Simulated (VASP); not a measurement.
# Settings for LiCl: self-consistent run

LiCl, Fm-3m (no. 225), 2 atoms in the cell. PBE; PAW potentials Cl, Li_sv (PBE set). VASP 6.6.1.

Wanted: energy within 0.2 meV/atom; levels at the zone centre within 0.003 eV.

What the run is for: comparing ways to start.

Levels at the zone centre: counted from the valence top at that point.

POSCAR:
```
LiCl
1.0
    0.0000000000      2.5647700000      2.5647700000
    2.5647700000      0.0000000000      2.5647700000
    2.5647700000      2.5647700000      0.0000000000
Cl Li
1 1
Direct
    0.5000000000      0.5000000000      0.5000000000
    0.0000000000      0.0000000000      0.0000000000
```

## How the run starts

| How the run starts | Energy less reference (meV/atom) | Levels at the zone centre, largest deviation (eV) | Time (s) |
|---|---|---|---|
| from scratch: 12 SCF iterations | 0.00 | 0.0000 | 54 |
| density of a coarse mesh (ICHARG 1): 12 + 7 SCF iterations (time of both runs) | 0.00 | 0.0005 | 57 |
| orbitals of a lower cutoff (ISTART 1): 13 + 5 SCF iterations (time of both runs) | 0.00 | 0.0002 | 80 |
| orbitals of a loose run: 9 + 2 SCF iterations (time of both runs) | 0.00 | 0.0009 | 38 |

Chosen: orbitals of a loose run: 9 + 2 SCF iterations (time of both runs); it saves 15.9 s of 54.

## All choices together

| Input | Energy less reference (meV/atom) | Levels at the zone centre, largest deviation (eV) | Time (s) |
|---|---|---|---|
| chosen settings | 0.00 | 0.0009 | 38 |
| reference settings throughout | 0.00 | 0.0000 | 54 |

The tolerance is met.

Values of the reference run: Levels at the zone centre: 0, 0, 6.339 eV from the valence top at Gamma.

## The input

INCAR.step1:
```
SYSTEM = LiCl
GGA      = PE             ! functional
ISMEAR   = 0              ! smearing method
SIGMA    = 0.03           ! smearing width, eV
LWAVE    = .TRUE.         ! write WAVECAR
LCHARG   = .TRUE.         ! write CHGCAR
ISIF     = 2              ! what is computed and relaxed
PREC     = Normal         ! precision mode
LASPH    = .TRUE.         ! aspherical terms in the spheres
LREAL    = .FALSE.        ! projectors in reciprocal space
ALGO     = Normal         ! electronic algorithm
EDIFF    = 0.001          ! SCF threshold, eV
NELM     = 120            ! most SCF steps
GGA_COMPAT= .FALSE.      
ENCUT    = 650            ! plane-wave cutoff, eV
EFERMI   = MIDGAP        
```

INCAR.step2, as INCAR.step1 but for:
```
- LWAVE = .TRUE.
- LCHARG = .TRUE.
- PREC = Normal
- EDIFF = 0.001
+ LWAVE = .FALSE.
+ LCHARG = .FALSE.
+ PREC = Accurate
+ EDIFF = 1E-6
+ ISTART = 1
```

KPOINTS:
```
k-points
0
Gamma
  8 8 8
```

Commands (each step's output is kept before the next begins):
```
cat potpaw_PBE.64/Cl/POTCAR potpaw_PBE.64/Li_sv/POTCAR > POTCAR
cp INCAR.step1 INCAR
mpirun -np 1 vasp_std > vasp.out
cp INCAR.step2 INCAR
mpirun -np 1 vasp_std > vasp.out
```

The chosen input took VASP 6.6.1 38 s on 1 core (AMD EPYC 7R13 (Zen 3)), a shared host.

## An input that fails: restart asked without its files

VASP's message: ERROR: charge density could not be read from file CHGCAR for ICHARG>10.

Changes against the starting input:
```
- NELM = 120
+ NELM = 60
+ ICHARG = 11
```
